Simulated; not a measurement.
# YbN (rocksalt): one cell under locks on the spin, part 3 of 3

Task: run YbN (rocksalt) at one cell with the spin set up in several ways. Cell and atoms stay fixed. The cell was built by placing the elements on the sites of a structure type; the runs don't test whether it is the stable form.

DFT PBE+U (U_eff = 5 eV on Yb f), plane waves, PAW, no spin–orbit coupling unless a run says so.

### Step 4. Antiferromagnetic directions held

Input file input.yaml:

```yaml
crystal:
  lattice:
    - [0.0, 2.39259873, 2.39259873]
    - [4.78519746, 2.39259873, 2.39259873]
    - [4.78519746, 4.78519746, 0.0]
  atoms:
    - { symbol: Yb, position: [0.5, 0.5, 0.0], spin: 1.0 }
    - { symbol: "N", position: [0.0, 0.0, 0.0] }
    - { symbol: Yb, position: [0.5, 0.5, 0.5], spin: -1.0 }
    - { symbol: "N", position: [0.0, 0.0, 0.5] }
basis:
  ecutwfc: 420
  ecutrho_ratio: 4
kpoints:
  mp_grid: { grid: [7, 7, 7] }
hamiltonian:
  xc: pbe
  hubbard:
    sites:
      - { site: 0, l: f, u_eff: 5.0, starting_ns: [{ spin: up, occupation_matrix: s0up }, { spin: down, occupation_matrix: s0down }] }
      - { site: 2, l: f, u_eff: 5.0, starting_ns: [{ spin: up, occupation_matrix: s2up }, { spin: down, occupation_matrix: s2down }] }
    occupation_matrices:
      s0up:
        matrix:
          - [0.97, 0.0, 0.0, 0.0, 0.0, 0.0, 0.0]
          - [0.0, 0.97, 0.0, 0.0, 0.0, 0.0, 0.0]
          - [0.0, 0.0, 0.97, 0.0, 0.0, 0.0, 0.0]
          - [0.0, 0.0, 0.0, 0.97, 0.0, 0.0, 0.0]
          - [0.0, 0.0, 0.0, 0.0, 0.97, 0.0, 0.0]
          - [0.0, 0.0, 0.0, 0.0, 0.0, 0.97, 0.0]
          - [0.0, 0.0, 0.0, 0.0, 0.0, 0.0, 0.97]
      s0down:
        matrix:
          - [0.02, 0.0, 0.0, -0.00095, 0.0, 0.0, 0.0]
          - [0.0, 0.97, 0.0, 0.0, 0.0, 0.0, 0.0]
          - [0.0, 0.0, 0.97, 0.0, 0.0, 0.0, 0.0]
          - [-0.00095, 0.0, 0.0, 0.97, 0.0, 0.0, 0.0]
          - [0.0, 0.0, 0.0, 0.0, 0.97, 0.0, 0.0]
          - [0.0, 0.0, 0.0, 0.0, 0.0, 0.97, 0.0]
          - [0.0, 0.0, 0.0, 0.0, 0.0, 0.0, 0.97]
      s2up:
        matrix:
          - [0.02, 0.0, 0.0, -0.00095, 0.0, 0.0, 0.0]
          - [0.0, 0.97, 0.0, 0.0, 0.0, 0.0, 0.0]
          - [0.0, 0.0, 0.97, 0.0, 0.0, 0.0, 0.0]
          - [-0.00095, 0.0, 0.0, 0.97, 0.0, 0.0, 0.0]
          - [0.0, 0.0, 0.0, 0.0, 0.97, 0.0, 0.0]
          - [0.0, 0.0, 0.0, 0.0, 0.0, 0.97, 0.0]
          - [0.0, 0.0, 0.0, 0.0, 0.0, 0.0, 0.97]
      s2down:
        matrix:
          - [0.97, 0.0, 0.0, 0.0, 0.0, 0.0, 0.0]
          - [0.0, 0.97, 0.0, 0.0, 0.0, 0.0, 0.0]
          - [0.0, 0.0, 0.97, 0.0, 0.0, 0.0, 0.0]
          - [0.0, 0.0, 0.0, 0.97, 0.0, 0.0, 0.0]
          - [0.0, 0.0, 0.0, 0.0, 0.97, 0.0, 0.0]
          - [0.0, 0.0, 0.0, 0.0, 0.0, 0.97, 0.0]
          - [0.0, 0.0, 0.0, 0.0, 0.0, 0.0, 0.97]
    ns_hold: { iters: 8 }
scf:
  occupations: { method: gaussian, width: 0.05 }
  lower_state_search: "off"
  max_iter: 150
output:
  forces: true
  stress: true
  eigenvalues: true
  populations: true
  hubbard: { sites: [{ site: 0, l: f }, { site: 2, l: f }] }
magnetization:
  spin_polarized: true
  spin_locking: { lock_directions: true }
```

The typed matrices put 0.97 on the chosen orbitals and 0.02 on the others, and are held for 8 cycles. The lock stays on to the end, so the result is a constrained state.

Launch:

```
$ dft run input.yaml --threads 4 --pin off --max-ram 6144MiB --backend cpu --events-out ev --progress --plain --runs-dir out
```

The log of the run, shortened:

```text
Warning: crystal.symmetry: narrowed to the stabiliser of the occupation matrices — unitary ops 16 → 8, anti-unitary 16 → 8; lowered by the specified shells (site 0, l: f), (site 2, l: f); largest admitted image defect 4.4e-16, smallest excluded 9.5e-1 — at a splitting's scale: the group [...]
Warning: output.stress: scf.convergence.dr2_threshold = 1e-7 eV (the SCF's general default) is looser than the 4e-10 eV advised for a printed stress (1e-10 eV for each atom of the cell: 4). What an SCF threshold leaves in a stress goes as its square root, and in the free energy as the [...]
Warning: output.stress: the lock of the moments that magnetization.spin_locking holds to the close lets an SCF meet its threshold on dr2 anywhere within the lock's freeze window, and the stress can move with the moments there: no threshold on dr2 bounds that. The window is the square root [...]
Warning: RAYON_NUM_THREADS=4 ignored (pool sized by the plan → 4); use --threads N
[...]
  specified occupation → Yb0 f_4F up: matrix, ‖Δ‖_F = 0.0725, Tr Δ = -0.1917, displaced = 0.0958, d_λ = 0.0725; orbital distance = 0.0000
  specified occupation → Yb0 f_4F dn: matrix, ‖Δ‖_F = 0.1116, Tr Δ = -0.2541, displaced = 0.1270, d_λ = 0.1114; orbital distance = 0.0063
  Yb2 f_4F: site group Oh (m-3m); on the run's cell D4h (4/mmm)
  Yb2 f_4F up     Tr n = 6.0941  λ = 0.109 0.997 0.997 0.998 0.998 0.998 0.998  [z3 1.00 (T1u 1.00) T1u(1.00)/Eu(1.00) | 6× xz2 0.17 (T2u 0.50) T2u(0.50)/Eu(0.50)]
  Yb2 f_4F dn     Tr n = 6.9817  λ = 0.996 0.997 0.997 0.998 0.998 0.998 0.998  [7× z3 0.14 (T1u 0.43) T1u(0.43)/Eu(0.57)]
  specified occupation → Yb2 f_4F up: matrix, ‖Δ‖_F = 0.1116, Tr Δ = -0.2541, displaced = 0.1271, d_λ = 0.1114; orbital distance = 0.0063
  specified occupation → Yb2 f_4F dn: matrix, ‖Δ‖_F = 0.0725, Tr Δ = -0.1917, displaced = 0.0958, d_λ = 0.0725; orbital distance = 0.0000
  Tr n, λ and their labels are of the run-group-symmetrised matrices; stabiliser: 16 of 64 elements of G0×{1,Θ} (closed), max defect 2.2e-5 at τ = 7.4e-4
```

It took 13 s on 4 threads of Arm Neoverse V1, shared host; peak memory 0.6 GiB.

Result: no gap, pressure 1.8 GPa, moments in spheres Yb 0.91, -0.91 μB, largest force component 0.00 eV/Å, 8 symmetry operations imposed.

The shells' filling, with natural orbitals sorted by occupation:

| shell | channel | electrons | over 0.8 | 0.2 to 0.8 | under 0.2 |
| --- | --- | --- | --- | --- | --- |
| Yb 4f (atom 1) | up | 6.98 | 7 | 0 | 0 |
| Yb 4f (atom 1) | down | 6.09 | 6 | 0 | 1 |
| Yb 4f (atom 3) | up | 6.09 | 6 | 0 | 1 |
| Yb 4f (atom 3) | down | 6.98 | 7 | 0 | 0 |

Spin moments on the atoms, as numbers (put along z; the direction is arbitrary without spin–orbit coupling):

| atom | x (μB) | y (μB) | z (μB) |
| --- | --- | --- | --- |
| Yb1 | 0.00 | 0.00 | 0.91 |
| N2 | 0.00 | 0.00 | -0.02 |
| Yb3 | 0.00 | 0.00 | -0.91 |
| N4 | 0.00 | 0.00 | 0.02 |

### Step 5. Ferrimagnetic site moments held at first, then free

Input file input.yaml:

```yaml
crystal:
  lattice:
    - [0.0, 2.39259873, 2.39259873]
    - [4.78519746, 2.39259873, 2.39259873]
    - [4.78519746, 4.78519746, 0.0]
  atoms:
    - { symbol: Yb, position: [0.5, 0.5, 0.0], spin: 0.91 }
    - { symbol: "N", position: [0.0, 0.0, 0.0] }
    - { symbol: Yb, position: [0.5, 0.5, 0.5], spin: -0.37 }
    - { symbol: "N", position: [0.0, 0.0, 0.5] }
basis:
  ecutwfc: 420
  ecutrho_ratio: 4
kpoints:
  mp_grid: { grid: [7, 7, 7] }
hamiltonian:
  xc: pbe
  hubbard:
    sites: [{ site: 0, l: f, u_eff: 5.0 }, { site: 2, l: f, u_eff: 5.0 }]
scf:
  occupations: { method: gaussian, width: 0.05 }
  lower_state_search: "off"
  max_iter: 150
output:
  forces: true
  stress: true
  eigenvalues: true
  populations: true
  hubbard: { sites: [{ site: 0, l: f }, { site: 2, l: f }] }
magnetization:
  spin_polarized: true
  spin_locking: { lock_spins: true, n_iters: 12 }
```

The lock is temporary (n_iters 12) and is released on the way.

Launch:

```
$ dft run input.yaml --threads 4 --pin off --max-ram 6144MiB --backend cpu --events-out ev --progress --plain --runs-dir out
```

The log of the run, shortened:

```text
Warning: output.stress: scf.convergence.dr2_threshold = 1e-7 eV (the SCF's general default) is looser than the 4e-10 eV advised for a printed stress (1e-10 eV for each atom of the cell: 4). What an SCF threshold leaves in a stress goes as its square root, and in the free energy as the [...]
Warning: RAYON_NUM_THREADS=4 ignored (pool sized by the plan → 4); use --threads N
[...]
  Yb0 f_4F dn     Tr n = 6.0954  λ = 0.110 0.997 0.997 0.998 0.998 0.998 0.998  [x(x2-3y2) 0.62 (T1u 1.00) T1u(1.00)/A2u(1.00) | 6× z3 0.17 (T2u 0.50) T2u(0.50)/Eu(0.67)]
  Yb2 f_4F: site group Oh (m-3m); on the run's cell D4h (4/mmm)
  Yb2 f_4F up     Tr n = 6.0953  λ = 0.110 0.997 0.997 0.998 0.998 0.998 0.998  [x(x2-3y2) 0.62 (T1u 1.00) T1u(1.00)/A2u(1.00) | 6× z3 0.17 (T2u 0.50) T2u(0.50)/Eu(0.67)]
  Yb2 f_4F dn     Tr n = 6.9817  λ = 0.996 0.997 0.997 0.998 0.998 0.998 0.998  [7× z3 0.14 (T1u 0.43) T1u(0.43)/Eu(0.57)]
  Tr n, λ and their labels are of the run-group-symmetrised matrices; stabiliser: 32 of 64 elements of G0×{1,Θ} (closed), max defect 3.9e-5 at τ = 1.5e-3
```

It took 11 s on 4 threads of Arm Neoverse V1, shared host; peak memory 0.52 GiB.

It ends with no gap, pressure 1.8 GPa, moments in spheres Yb 0.90, -0.90 μB, largest force component 0.00 eV/Å, 16 symmetry operations imposed.

How the shells are filled (orbitals counted by the eigenvalues of the occupation matrices):

| shell | channel | electrons | over 0.8 | 0.2 to 0.8 | under 0.2 |
| --- | --- | --- | --- | --- | --- |
| Yb 4f (atom 1) | up | 6.98 | 7 | 0 | 0 |
| Yb 4f (atom 1) | down | 6.10 | 6 | 0 | 1 |
| Yb 4f (atom 3) | up | 6.10 | 6 | 0 | 1 |
| Yb 4f (atom 3) | down | 6.98 | 7 | 0 | 0 |

Spin moments on the atoms, as numbers (put along z; the direction is arbitrary without spin–orbit coupling):

| atom | x (μB) | y (μB) | z (μB) |
| --- | --- | --- | --- |
| Yb1 | 0.00 | 0.00 | 0.90 |
| Yb3 | 0.00 | 0.00 | -0.90 |

### Step 6. Total moment held at first, then free, 1.00 μB per cell

Changes to input.yaml since step 5:

```diff
@@ -6,5 +6,5 @@
   atoms:
-    - { symbol: Yb, position: [0.5, 0.5, 0.0], spin: 0.91 }
+    - { symbol: Yb, position: [0.5, 0.5, 0.0], spin: 0.5 }
     - { symbol: "N", position: [0.0, 0.0, 0.0] }
-    - { symbol: Yb, position: [0.5, 0.5, 0.5], spin: -0.37 }
+    - { symbol: Yb, position: [0.5, 0.5, 0.5], spin: 0.5 }
     - { symbol: "N", position: [0.0, 0.0, 0.5] }
@@ -31,2 +31,3 @@
   spin_polarized: true
-  spin_locking: { lock_spins: true, n_iters: 12 }
+  initial_magnetization: 1.0
+  spin_locking: { lock_magnetization: soft, n_iters: 12 }
```

The lock is temporary (n_iters 12) and is released on the way.

Launch:

```
$ dft run input.yaml --threads 4 --pin off --max-ram 6144MiB --backend cpu --events-out ev --progress --plain --runs-dir out
```

The log of the run, shortened:

```text
Warning: output.stress: scf.convergence.dr2_threshold = 1e-7 eV (the SCF's general default) is looser than the 4e-10 eV advised for a printed stress (1e-10 eV for each atom of the cell: 4). What an SCF threshold leaves in a stress goes as its square root, and in the free energy as the [...]
Warning: RAYON_NUM_THREADS=4 ignored (pool sized by the plan → 4); use --threads N
[...]
  Yb2 f_4F: site group Oh (m-3m); on the run's cell D4h (4/mmm)
  Yb2 f_4F up     Tr n = 6.7977  λ = 0.943 0.947 0.947 0.988 0.989 0.989 0.995  [x(x2-3y2) 0.62 (T1u 1.00) T1u(1.00)/A2u(1.00) | 2× z3 0.50 (T1u 1.00) T1u(1.00)/Eu(1.00) | 3× z(x2-y2) 0.33 (T2u 1.00) T2u(1.00)/Eu(0.67) | xyz 1.00 (A2u 1.00) A2u(1.00)/B2u(1.00)]
  Yb2 f_4F dn     Tr n = 6.7650  λ = 0.932 0.932 0.939 0.988 0.989 0.989 0.995  [2× z3 0.50 (T1u 1.00) T1u(1.00)/Eu(1.00) | x(x2-3y2) 0.62 (T1u 1.00) T1u(1.00)/A2u(1.00) | 3× z(x2-y2) 0.33 (T2u 1.00) T2u(1.00)/Eu(0.67) | xyz 1.00 (A2u 1.00) A2u(1.00)/B2u(1.00)]
  Tr n, λ and their labels are of the run-group-symmetrised matrices; stabiliser: 32 of 64 elements of G0×{1,Θ} (closed), max defect 4.1e-15 at τ = 1.1e-4
```

Run time: 9.2 s. Hardware: 4 threads of Arm Neoverse V1, shared host; peak memory 0.51 GiB.

It ends with no gap, pressure 6.2 GPa, no moment over 0.05 μB in any sphere, largest force component 0.00 eV/Å, 32 symmetry operations imposed.

The shells' filling, with natural orbitals sorted by occupation:

| shell | channel | electrons | over 0.8 | 0.2 to 0.8 | under 0.2 |
| --- | --- | --- | --- | --- | --- |
| Yb 4f (atom 1) | up | 6.80 | 7 | 0 | 0 |
| Yb 4f (atom 1) | down | 6.77 | 7 | 0 | 0 |

### Step 7. Ferromagnetic start, free, default search

Changes to input.yaml since step 6:

```diff
@@ -6,5 +6,5 @@
   atoms:
-    - { symbol: Yb, position: [0.5, 0.5, 0.0], spin: 0.5 }
+    - { symbol: Yb, position: [0.5, 0.5, 0.0], spin: 1.0 }
     - { symbol: "N", position: [0.0, 0.0, 0.0] }
-    - { symbol: Yb, position: [0.5, 0.5, 0.5], spin: 0.5 }
+    - { symbol: Yb, position: [0.5, 0.5, 0.5], spin: 1.0 }
     - { symbol: "N", position: [0.0, 0.0, 0.5] }
@@ -21,4 +21,2 @@
   occupations: { method: gaussian, width: 0.05 }
-  lower_state_search: "off"
-  max_iter: 150
 output:
@@ -31,3 +29 @@
   spin_polarized: true
-  initial_magnetization: 1.0
-  spin_locking: { lock_magnetization: soft, n_iters: 12 }
```

Launch:

```
$ dft run input.yaml --threads 4 --pin off --max-ram 6144MiB --backend cpu --events-out ev --progress --plain --runs-dir out
```

The log of the run, shortened:

```text
Warning: RAYON_NUM_THREADS=4 ignored (pool sized by the plan → 4); use --threads N
[...]
Yb: projections on atomic orbitals take those of the free atom [Kr 4d10] 4f14 5s2 5p6 5d0 6s2, of charge +0.00 (hamiltonian.pseudopotentials.projection_atoms); the dataset's partial waves leave at most 1.5e-4 of an orbital's norm unspanned inside its sphere
[...]
  Yb2 f_4F: site group Oh (m-3m); on the run's cell D4h (4/mmm)
  Yb2 f_4F up     Tr n = 6.9824  λ = 0.997 0.997 0.997 0.998 0.998 0.998 0.998  [7× z3 0.14 (T1u 0.43) T1u(0.43)/Eu(0.57)]
  Yb2 f_4F dn     Tr n = 6.0509  λ = 0.065 0.997 0.997 0.998 0.998 0.998 0.998  [z3 0.32 (T1u 0.99) T1u(0.99)/Eu(0.64) | 6× z(x2-y2) 0.17 (T2u 0.50) T2u(0.50)/Eu(0.56)]
  Tr n, λ and their labels are of the run-group-symmetrised matrices; stabiliser: 8 of 64 elements of G0×{1,Θ} (closed), max defect 3.9e-15 at τ = 1.1e-3
```

It took 28 s on 4 threads of Arm Neoverse V1, shared host; peak memory 0.57 GiB.

It ends with no gap, pressure 1.1 GPa, moments in spheres Yb 0.95 μB, largest force component 0.00 eV/Å, 8 symmetry operations imposed.

How the shells are filled (orbitals counted by the eigenvalues of the occupation matrices):

| shell | channel | electrons | over 0.8 | 0.2 to 0.8 | under 0.2 |
| --- | --- | --- | --- | --- | --- |
| Yb 4f (atom 1) | up | 6.98 | 7 | 0 | 0 |
| Yb 4f (atom 1) | down | 6.05 | 6 | 0 | 1 |

### Step 8. The states in order of energy

This closing draws on all 3 parts.

Energies count from the lowest free state and have the smearing extrapolated to zero; for held moments they are taken at the target, with the constraint's term.

| start | energy (meV/atom) | gap (eV) | pressure (GPa) | largest moment (μB) | SCF cycles | time |
| --- | --- | --- | --- | --- | --- | --- |
| ferromagnetic start, free, default search | 0.0 | metal | 1.1 | 0.95 | 20 | 28 s |
| ferrimagnetic site moments held at first, then free | 106.8 | metal | 1.8 | 0.90 | 46 | 11 s |
| antiferromagnetic directions held [held] | 109.3 | metal | 1.8 | 0.91 | 28 | 13 s |
| ferromagnetic start, free, natural orbitals of the symmetric run filled by rank | 112.1 | metal | 1.8 | 0.91 | 23 | 14 s |
| total moment held at first, then free, 1.00 μB per cell | 273.8 | metal | 6.2 | 0.04 | 31 | 9.2 s |
| ferromagnetic start, free, symmetry kept, no search | 273.8 | metal | 6.2 | 0.04 | 25 | 8 s |

The 5 free runs end at 4 energies more than 1 meV/atom apart (states closer than that can still differ), spread over 274 meV/atom; the lowest came from «ferromagnetic start, free, default search». The plain start from atoms with symmetry kept ends 274 meV/atom above the lowest. The run with the program's default settings reaches the lowest one found. The cheapest of the held states, «antiferromagnetic directions held», lies +109 meV/atom from the lowest free state; part of that can come from another filling of the orbitals. The lowest state found need not be the ground state, and the geometry wasn't relaxed for any of them. Spin–orbit coupling is left out.
